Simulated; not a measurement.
NiS2, NiSe2, NiTe2: one prototype (fluorite), with S, Se, Te on the same site. Each was relaxed with r2SCAN in a plane-wave code, and the gaps are read on those cells (d direct, i indirect). The cells were built from prototypes, so some may not be known phases; spin polarisation is off.

```tsv
compound	a (Å)	gap, PBE (eV)	gap, r2SCAN (eV)
NiS2	5.679	none (overlap 1.57)	none (overlap 1.62)
NiSe2	6.006	none (overlap 2.00)	none (overlap 2.05)
NiTe2	6.545	none (overlap 1.56)	none (overlap 1.74)
```

From NiS2 to NiSe2, a changes by +0.326 Å. From NiSe2 to NiTe2, a changes by +0.540 Å.

The runs are scalar-relativistic, without spin-orbit coupling.

Overlapping bands make a metal at that level, for which these meshes are coarse; small forces, stresses and energy differences are uncertain.

Time and hardware: 12 timed runs behind this (inputs of 3 atoms) took 1.9 to 17 s of wall time each (median 5.2 s), on 2 threads of various Arm Neoverse processors. The hosts were shared, and the program was a development build.
